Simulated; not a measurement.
All numbers below come from DFT PBE, scalar-relativistic, plane waves, PAW. All cells share a 420 eV cutoff and Γ-centred k meshes spaced at most about 0.3 Å⁻¹ (about 0.25 or finer for metals, 2π included). No spin polarisation in the final relaxations.

Temperature and zero-point effects are left out. All come from trial cells, and lower structures may exist.

**Question.** Order these relaxed structures of CuSn3 by energy, lowest first, with the energy over the lowest of them.
A.

```cif
data_structure
_symmetry_space_group_name_H-M 'P4/mmm'
_symmetry_Int_Tables_number 123
_cell_length_a 4.6421
_cell_length_b 4.6421
_cell_length_c 4.4470
_cell_angle_alpha 90.000
_cell_angle_beta 90.000
_cell_angle_gamma 90.000
_cell_volume 95.83
loop_
_atom_site_label
_atom_site_type_symbol
_atom_site_symmetry_multiplicity
_atom_site_Wyckoff_symbol
_atom_site_fract_x
_atom_site_fract_y
_atom_site_fract_z
_atom_site_occupancy
Cu1 Cu 1 d 0.50000 0.50000 0.50000 1
Sn1 Sn 2 f 0.50000 0.00000 0.00000 1
Sn2 Sn 1 b 0.00000 0.00000 0.50000 1
```

B.

```cif
data_structure
_symmetry_space_group_name_H-M 'P-6m2'
_symmetry_Int_Tables_number 187
_cell_length_a 3.4135
_cell_length_b 3.4135
_cell_length_c 9.5503
_cell_angle_alpha 90.000
_cell_angle_beta 90.000
_cell_angle_gamma 120.000
_cell_volume 96.37
loop_
_atom_site_label
_atom_site_type_symbol
_atom_site_symmetry_multiplicity
_atom_site_Wyckoff_symbol
_atom_site_fract_x
_atom_site_fract_y
_atom_site_fract_z
_atom_site_occupancy
Cu1 Cu 1 a 0.00000 0.00000 0.00000 1
Sn1 Sn 1 b 0.00000 0.00000 0.50000 1
Sn2 Sn 2 h 0.33333 0.66667 0.20422 1
```

C.

```cif
data_structure
_symmetry_space_group_name_H-M 'P4/mmm'
_symmetry_Int_Tables_number 123
_cell_length_a 3.3070
_cell_length_b 3.3070
_cell_length_c 8.5673
_cell_angle_alpha 90.000
_cell_angle_beta 90.000
_cell_angle_gamma 90.000
_cell_volume 93.69
loop_
_atom_site_label
_atom_site_type_symbol
_atom_site_symmetry_multiplicity
_atom_site_Wyckoff_symbol
_atom_site_fract_x
_atom_site_fract_y
_atom_site_fract_z
_atom_site_occupancy
Cu1 Cu 1 a 0.00000 0.00000 0.00000 1
Sn1 Sn 2 h 0.50000 0.50000 0.79871 1
Sn2 Sn 1 b 0.00000 0.00000 0.50000 1
```

**Answer.** C (0 meV/atom), B (26 meV/atom), A (124 meV/atom). Forms: C P4/mmm; B Cu and Sn ordered on hcp sites, P-6m2; A Cu and Sn ordered on fcc sites, P4/mmm. Counting all near atoms (those within 1.25 times the shortest distance at each site; a plus sign parts nearer from farther groups; a slash parts the counts of unlike sites): C has Cu 8+4, Sn 12/4+9; B has Cu 6+6, Sn 12/3+9; A has Cu 12, Sn 12. Even the lowest lies +0.11 eV/atom against the elements.

Cells relaxed within their symmetry can be saddle points. Some candidate types were left out of the draw beforehand, so a known form may be missing.

Cost: 3 of the runs behind this (PBE cell relaxation; inputs of 4 atoms) took 1.8 to 5.1 min of wall time each, on one thread of Intel Xeon at 2.7 GHz. Launch command: `dft run input.yaml --threads 1 --pin off --max-ram 2560MiB --backend cpu --events-out ev --progress --plain --runs-dir out`. The hosts were shared with other jobs. The program was a development build.
